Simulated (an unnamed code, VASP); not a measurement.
# One calculation of MgSe, two programs

```xyz
2
Lattice="4.2811 0.0000 0.0000 -2.1406 3.7076 0.0000 0.0000 0.0000 24.6000" Properties=species:S:1:pos:R:3 pbc="T T T"
Mg    0.0000    2.4717    8.2000
Se    2.1406    1.2359    8.2000
```

The cell was built by a generator and needn't be a form met in nature.

Alike in both runs: task single point; functional PBE; k mesh 6 × 6 × 1; no spin polarisation.

```csv
,VASP,unnamed code
version,VASP 6.6.1,unnamed code
potentials or method,"VASP PAW PBE potentials, release 64 (Mg, Se)","plane waves, PAW"
plane-wave cutoff (eV),520,420
occupations,"gaussian, width 0.01 eV",fixed
valence electrons in the cell,8,26
```

```csv
,VASP,unnamed code,unnamed code less VASP
gap on the k mesh at the Fermi level (eV),2.80,2.80,+0.006
```

The two sets of potentials don't hold the same shells in valence.

A hybrid or GW would open this gap; PBE tends to underestimate it.

Run times:

- unnamed code: 2.6 s of wall time on 4 threads of an Arm Neoverse N1, started by `dft run input.yaml --threads 4 --pin off --max-ram 4608MiB --backend cpu --events-out ev --progress --plain --runs-dir out`.

Each time is that of a single run on a host shared with other jobs, which can slow it. A time includes anything else that the run computed. The unnamed code was a development build.
